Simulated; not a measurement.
## PdRu7 single point

input.yaml

```yaml
crystal:
  lattice:
    - [-1.909318, 3.975192, 1.720808]
    - [3.936566, -0.165962, 3.891471]
    - [1.778075, 4.00991, -1.921489]
  atoms:
    - { symbol: Ru, position: [0.009746, 0.975905, 0.976952] }
    - { symbol: Ru, position: [0.980917, 0.490696, 0.004487] }
    - { symbol: Pd, position: [0.489079, 0.495204, 0.507748] }
    - { symbol: Ru, position: [0.48202, 0.739251, 0.989017] }
    - { symbol: Ru, position: [0.472152, 0.007629, 0.496099] }
    - { symbol: Ru, position: [0.486714, 0.268931, 0.009373] }
    - { symbol: Ru, position: [0.999569, 0.247606, 0.49195] }
    - { symbol: Ru, position: [0.002119, 0.749191, 0.488743] }
kpoints:
  mp_grid: { grid: [4, 3, 4], shift: [0.0, 0.0, 0.0] }
magnetization:
  spin_polarized: false
scf:
  occupations: { method: fermi_dirac }
  lower_state_search: "off"
  max_iter: 200
hamiltonian:
  pseudopotentials: { kind: paw }
  xc: pbe
basis:
  ecutwfc: 420
  fft_grid_basis: typed
output:
  forces: true
  stress: true
  eigenvalues: true
  bader: true
  populations: true
  elf: true
  write_potential: true
  volumetric_format: npy
  dos:
    e_range: [-12, 8]
    de: 0.05
    projected: { site_lists: { Pd: [Pd], Ru: [Ru] } }
checkpoint:
  read: saved_state
```

The run starts from an earlier solution of this cell. 

Output (shortened):

```
Free energy (F): -48121.3757 eV
Harris-Foulkes:  -48121.3757 eV  (|F-HF|=7.28e-10)
Internal energy: -48121.0531 eV  (E = F + TS)
E sigma→0 (E₀):  -48121.2144 eV
Entropy (-TS):   -0.3226 eV (-40.331 meV/atom)
Fermi energy:    21.9882 eV
--- Per-component energies (eV) ---
  E_band       = -641.3673
  E_kinetic    = 4107.3171
  E_local      = -11052.2925  (includes V_loc(G=0)·N_el)
  E_nonlocal   = 2620.2749
  E_hartree    = 3723.4779
  E_xc         = -1499.7277
  E_vxc        = -1882.4303  (∫ρ·V_xc dr)
  E_paw        = -27975.3481  (= ΣΔE_a)
  E_vpaw       = -1881.1885  (= ΣTr[D̂ρ^β])
  E_aug_tail   = -0.0010  (compensation charges beyond the density's cutoff)
  E_ewald      = -18044.7537
  E_smearing   = -0.3226  (= −TS)
--- Forces (eV/Å), atoms counted from 1 ---
  atom   1  Ru     1.2182     0.3225    -0.8968
  atom   2  Ru    -0.2515     0.1876     0.2939
  atom   3  Pd    -0.0049    -0.2720     0.4171
  atom   4  Ru     0.5171     0.8512     0.8820
  atom   5  Ru    -0.8550     0.3880     1.0160
  atom   6  Ru    -1.1149    -0.8253    -0.5120
  atom   7  Ru    -0.0109    -0.2989    -0.9233
  atom   8  Ru     0.5018    -0.3530    -0.2769
--- Stress (GPa, compression-positive) ---
        2.2897       6.0748     -13.6465
        6.0748      -9.5767       9.8993
      -13.6465       9.8993       4.0750
  P = ⅓ Tr σ = -1.0707 GPa (-10.707 kbar)
```

Origin: a cell with a point defect, so it need not be a known compound. Caveats: many states at the Fermi level without spin polarisation, so a magnetic state may lie lower; the k mesh is coarse if the cell is a metal; atoms or cell far from equilibrium.

The run behind this (8 atoms in its input) took 35 s of wall time on 2 threads (processor not recorded). The program was a development build.
